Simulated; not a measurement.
**RuW₃: start and end of a relaxation**

Recipe of this trial structure of RuW₃: random cell by space group and Wyckoff sites (P4/mmm, No. 123). Lengths were set from tabulated atomic sizes, so they are only a guess.

start.cif

```cif
data_structure
_symmetry_space_group_name_H-M 'P4/mmm'
_symmetry_Int_Tables_number 123
_cell_length_a 3.2285
_cell_length_b 3.2285
_cell_length_c 6.6227
_cell_angle_alpha 90.000
_cell_angle_beta 90.000
_cell_angle_gamma 90.000
_cell_volume 69.03
loop_
_atom_site_label
_atom_site_type_symbol
_atom_site_symmetry_multiplicity
_atom_site_Wyckoff_symbol
_atom_site_fract_x
_atom_site_fract_y
_atom_site_fract_z
_atom_site_occupancy
Ru1 Ru 1 b 0.00000 0.00000 0.50000 1
W1 W 2 g 0.00000 0.00000 0.75103 1
W2 W 1 d 0.50000 0.50000 0.50000 1
```

These are results of DFT PBE, scalar-relativistic, plane waves, PAW, not measurements. Cutoff 420 eV, Gaussian smearing, Γ-centred meshes. Cell and atoms relax first on a coarse mesh and then on a finer one. In between, the cell is made exact in the group found at 0.06 Å. In metals the finer mesh still leaves noise of several meV/atom or more. The steps can't lower the symmetry of their start. No spin polarisation in the relaxation; trial moments died out in a coarse test.

end.cif

```cif
data_structure
_symmetry_space_group_name_H-M 'P4/mmm'
_symmetry_Int_Tables_number 123
_cell_length_a 3.3692
_cell_length_b 3.3692
_cell_length_c 7.2866
_cell_angle_alpha 90.000
_cell_angle_beta 90.000
_cell_angle_gamma 90.000
_cell_volume 82.71
loop_
_atom_site_label
_atom_site_type_symbol
_atom_site_symmetry_multiplicity
_atom_site_Wyckoff_symbol
_atom_site_fract_x
_atom_site_fract_y
_atom_site_fract_z
_atom_site_occupancy
Ru1 Ru 1 b 0.00000 0.00000 0.50000 1
W1 W 2 g 0.00000 0.00000 0.83694 1
W2 W 1 d 0.50000 0.50000 0.50000 1
```

The symmetry stays P4/mmm (No. 123). The volume per atom grows by 19.8 %, from 17.3 to 20.7 Å³. The shortest distance goes from 1.66 Å (Ru–W) to 2.38 Å (W–W). The energy falls by about 6.4 eV/atom (the start's value is from the coarse mesh).

| Property | Result |
| --- | --- |
| Volume per atom | 20.68 Å³ |
| Density | 13.10 g/cm³ |
| Energy over the elements | +2.23 eV/atom |
| Gap on the 14×14×6 mesh of the 4-atom cell | 0 eV (a metal) |

Energies over the elements count from the elements' standard structures at the same level, with no fitted energy shifts. A positive value: parting into the elements would lower its energy.

The last run used Gaussian smearing of 0.10 eV. These runs have no spin–orbit coupling, which can matter for W. A structure relaxed within its symmetry needn't be a true minimum. In all, the 3 runs took 3.3 min on 1 thread of AMD EPYC 7R43 64-Core Processor (Zen 3), with other jobs on the host. Another cell of RuW3 relaxed alike, in Pm-3n, lies 2.14 eV/atom lower, so this cell isn't the stable form at this level.
